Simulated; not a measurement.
A single-point calculation of WSi2N4 as a MoSi2N4-type monolayer with a PAW code, at the level HSE06. The cell was relaxed with r2SCAN and then strained (uniaxial +2.0 % along x, other directions held), with the atoms relaxed again with r2SCAN; k points keep the names of the unstrained zone.

```yaml
crystal:
  lattice:
    - [2.9537050832, 0.0, 0.0]
    - [-1.4768525416, 2.5078270954, 0.0]
    - [0.0, 0.0, 37.7607894608]
  atoms:
    - { symbol: W, position: [-0.0028916949, -0.0057833898, 0.3442724632] }
    - { symbol: "N", position: [0.3312987714, 0.6625975429, 0.3771854764] }
    - { symbol: "N", position: [0.3312987714, 0.6625975429, 0.31135945] }
    - { symbol: Si, position: [0.3341280602, 0.6682561204, 0.4231847439] }
    - { symbol: Si, position: [0.3341280602, 0.6682561204, 0.2653601825] }
    - { symbol: "N", position: [0.6693523492, 0.3387046984, 0.4359323205] }
    - { symbol: "N", position: [0.6693523492, 0.3387046984, 0.2526126059] }
  periodic: [true, true, false]
kpoints:
  mp_grid: { grid: [6, 6, 1] }
  band_path:
    path:
      - [0.0, 0.0, 0.0]
      - [0.5, 0.0, 0.0]
      - [0.3333333333, 0.3333333333, 0.0]
      - [0.338542, 0.330729, 0.0]
    npoints: 1
hamiltonian:
  xc: hse06
scf:
  occupations: { method: fixed }
  n_extra_bands: 5
output:
  forces: true
  stress: true
  eigenvalues: true
  write_density: true
  write_potential: true
  elf: true
  volumetric_format: npy
```

In the abridged output below, numbers in square brackets stand for lines, or ends of lines, that were taken out.
```
scf.n_extra_bands = 5 over 21 filled bands (N_el = 42.0): the run solves 26 bands
Functional definition: HSE06
Crystal: 7 atoms, lattice volume = 279.709 Å³
Basis set: ecut = 420 eV, 5415 PW (Γ)
[1]
[warm-up without exact exchange]
SCF 1 stopped early in 5 iterations: F = -13198.905795 eV  dr2 = 1.91e-4
[exact exchange on]
Exchange kernel: α = 0.2500, screened, ω = 0.2079 Å⁻¹, Wigner–Seitz truncation, v(0) = 1041.6089 eV·Å³, q-mesh 6×6×1
SCF 2 stopped early in 7 iterations: F = -13200.717659 eV  dr2 = 1.14e-6
hybrid outer 1: dexx = +1.645e-2 eV, tail = 2.52e-5 eV
SCF 3 converged in 5 iterations: F = -13200.717502 eV  dr2 = 7.27e-10
hybrid outer 2: dexx = +4.901e-7 eV, tail = 7.98e-9 eV, Δε = 3.09e-3 eV, ΔF = 3.60e-3 eV/Å
WARN: The output density's exchange-correlation potential varies sharply where the density is thin. Do not read a vacuum level from v_tot or v_xc, or from such a field of the output density. […]
hybrid SCF converged: 2 outer / 12 inner (+5 warm-up)
Free energy (F): -13200.717502 eV
[2]
--- Forces (eV/Å), atoms counted from 1 ---
[3]
--- 2D stress c σ (N/m, compression-positive) ---
      -13.717855       0.000000       0.000000
        0.000000      -5.604158       0.000000
        0.000000       0.000000       0.000000
  P = ½ c Tr σ = -9.6610 N/m
--- Band table (eV; the first three rows and the last of 13) ---
[4]
```

The rows of the band table are 0: (0, 0, 0) = Γ, 1: (0, 1/6, 0), 2: (0, 1/3, 0), 12: (-1/2, 1/6, 0).

Q: Fill in the blanks. They hold the Fermi energy and the band table, the forces, the symmetry found.

A:
```
[1]
Symmetry: 4 space group operations
Space group: Amm2 (ITA 38)
[2]
Fermi energy:    -5.416112 eV
[3]
  atom   1  W       0.00000      0.01303      0.00000
  atom   2  N       0.00000    -0.00660    -0.28580
  atom   3  N       0.00000    -0.00660      0.28580
  atom   4  Si      0.00000    -0.00064    -0.02671
  atom   5  Si      0.00000    -0.00064      0.02671
  atom   6  N       0.00000      0.00072    -0.02636
  atom   7  N       0.00000      0.00072      0.02636
[4]
  k-point 0: bands = […, -10.0606, -9.9002, -8.7637, -8.6680, -8.5394, -5.4161, -1.8990, -1.6375, -1.0464, -1.0427, …]
  k-point 1: bands = […, -9.8851, -9.7962, -9.3107, -9.1907, -8.4145, -6.1535, -1.8692, -1.8509, -1.0952, -0.2520, …]
  k-point 2: bands = […, -10.4142, -10.1905, -9.3497, -8.8428, -8.3470, -7.0113, -1.6303, -1.6055, -1.3559, -0.5954, …]
  k-point 12: bands = […, -11.4091, -9.6044, -9.5934, -8.8242, -8.3849, -6.6037, -1.8362, -0.6410, -0.2851, -0.0611, …]
```
Only the leading digits can be foreseen; the rest is this run's record.

With HSE06 the valence top lies at Γ and the conduction bottom at k = (0.339, 0.331, 0), 2.42 eV higher; the smallest vertical gap, at k = (0.339, 0.331, 0), is 2.81 eV. The mean in-plane stress at these positions is -9.7 N/m, compression counted positive. (The program warns that its thresholds are loose for a hybrid's stress.) The largest force is 0.29 eV/Å.

Q: What wall time did it need on 1 × NVIDIA H100 80GB HBM3 with 2 threads of AMD EPYC 7R13 Processor (Zen 3) (shared host), load about 1.4 per core, and how much host memory at the peak?

A: About 26 s, with a peak of 3.6 GiB.

Note: simulated data, non-magnetic, for a generated structure that need not be the stable one.

Spin-orbit coupling is left out, which matters wherever the heavy atoms make up the band edges.

The meshes of the hybrids are coarse, so their gaps aren't converged to the digits shown.
